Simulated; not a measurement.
This is a single-point calculation with the program on an ordered 4-atom cell of Mg2TeS on the zincblende lattice (P-4m2); the level of theory is HSE06. The cell was relaxed with r2SCAN and then strained (biaxial +3.59 % in x and y, z held), with the atoms relaxed again with r2SCAN; k points keep the names of the unstrained zone.

```yaml
crystal:
  lattice:
    - [4.4540340332, 0.0, 0.0]
    - [0.0, 4.4540340332, 0.0]
    - [0.0, 0.0, 6.0079188972]
  atoms:
    - { symbol: S, position: [0.0, 0.0, 0.0] }
    - { symbol: Mg, position: [0.0, 0.5, 0.7855432512] }
    - { symbol: Te, position: [0.5, 0.5, 0.5] }
    - { symbol: Mg, position: [0.5, 0.0, 0.2144567488] }
kpoints:
  mp_grid: { grid: [4, 4, 4] }
  band_path:
    path:
      - [0.0, 0.0, 0.0]
      - [0.0, 0.5, 0.0]
      - [0.5, 0.5, 0.0]
      - [0.0, 0.0, 0.5]
      - [0.0, 0.5, 0.5]
      - [0.5, 0.5, 0.5]
    npoints: 1
hamiltonian:
  xc: hse06
scf:
  occupations: { method: fixed }
  n_extra_bands: 5
output:
  forces: true
  stress: true
  eigenvalues: true
  write_density: true
  write_potential: true
  elf: true
  volumetric_format: npy
```

Some lines of the output have been replaced by numbered gaps.
```
Functional definition: HSE06
  parameter a = 0.25
  parameter omega = 0.11/bohr
  exchange = pbe_x - a*pbe_x_sr(omega) + a*exact_x_sr(omega)
  correlation = pbe_c
Crystal: 4 atoms, lattice volume = 119.188 Å³
[1]
Bands: 26, of which v1, the nominal top of the filled ones, is band 21 counted from 1 (20 counted from 0)
Symmetry: 8 space group operations
Space group: P-4m2 (ITA 115)
k-points: 18 of 64 (time reversal used)
Exchange kernel: α = 0.2500, screened, ω = 0.2079 Å⁻¹, Wigner–Seitz truncation, v(0) = 1043.5324 eV·Å³, q-mesh 4×4×4
hybrid outer 1: dexx = +6.300e-3 eV, tail = 9.16e-5 eV
hybrid outer 2: dexx = +3.078e-7 eV, tail = 2.62e-8 eV, Δε = 1.90e-3 eV, ΔF = 3.89e-4 eV/Å
Free energy (F): -11739.899211 eV
[2]
--- Forces (eV/Å), atoms counted from 1 ---
  atom   1  S       0.00000      0.00000      0.00000
  atom   2  Mg      0.00000      0.00000    -0.00443
  atom   3  Te      0.00000      0.00000      0.00000
  atom   4  Mg      0.00000      0.00000      0.00443
--- Stress (GPa, compression-positive) ---
       -3.143554       0.000000       0.000000
        0.000000      -3.143554       0.000000
        0.000000       0.000000      -2.424616
  P = ⅓ Tr σ = -2.9039 GPa (-29.039 kbar)
--- Band table (eV; the first three rows and the last of 18) ---
[3]
```

The rows of the band table are 0: (0, 0, 0) = Γ, 1: (0, 0, 1/4), 2: (0, 0, -1/2) = Z, 17: (-1/2, -1/2, -1/2) = A.

Question: What stood in the gaps? They hold the Fermi energy and the band table, cutoff and plane waves at Γ.

Answer:
```
[1]
Basis set: ecut = 420 eV, 2381 PW (Γ)
[2]
Fermi energy:    3.130851 eV
[3]
  k-point 0: bands = […, -0.1219, 1.0636, 1.0636, 2.7593, 3.1081, 3.1081, 5.6737, 7.3706, 7.8238, 10.2598, …]
  k-point 1: bands = […, 0.1461, 1.1307, 1.1307, 2.0008, 2.9734, 2.9734, 6.6314, 7.8345, 8.0645, 9.6463, …]
  k-point 2: bands = […, 0.8651, 0.9452, 1.2068, 1.2068, 2.8322, 2.8322, 7.7382, 8.3987, 8.6790, 8.7511, …]
  k-point 17: bands = […, -0.0766, -0.0766, 1.0880, 1.0880, 1.1545, 1.5140, 8.7616, 8.7767, 9.7678, 9.7678, …]
```
Only the leading digits can be foreseen; the rest is this run's record.

The HSE06 gap is indirect, 2.54 eV (R to Γ), below the direct gap of 2.57 eV at Γ. The mean pressure is -2.9 GPa (compression positive), so HSE06 would shrink the cell's volume. The stress of a hybrid is loosely converged here.

Run as `dft run input.yaml --threads 4 --pin off --max-ram 3686MiB --backend cpu --events-out ev --progress --plain --runs-dir out`.

Note: simulated data, non-magnetic, for a generated structure that need not be the stable one.

No spin-orbit coupling is included; it can move band edges with weight on the heavy atoms by tenths of an eV.

The meshes of the hybrids are coarse, so their gaps aren't converged to the digits shown.

Time and hardware: the HSE06 single point behind this (4 atoms in its input) took 51 s of wall time on 4 threads (processor not recorded). The program was a development build.
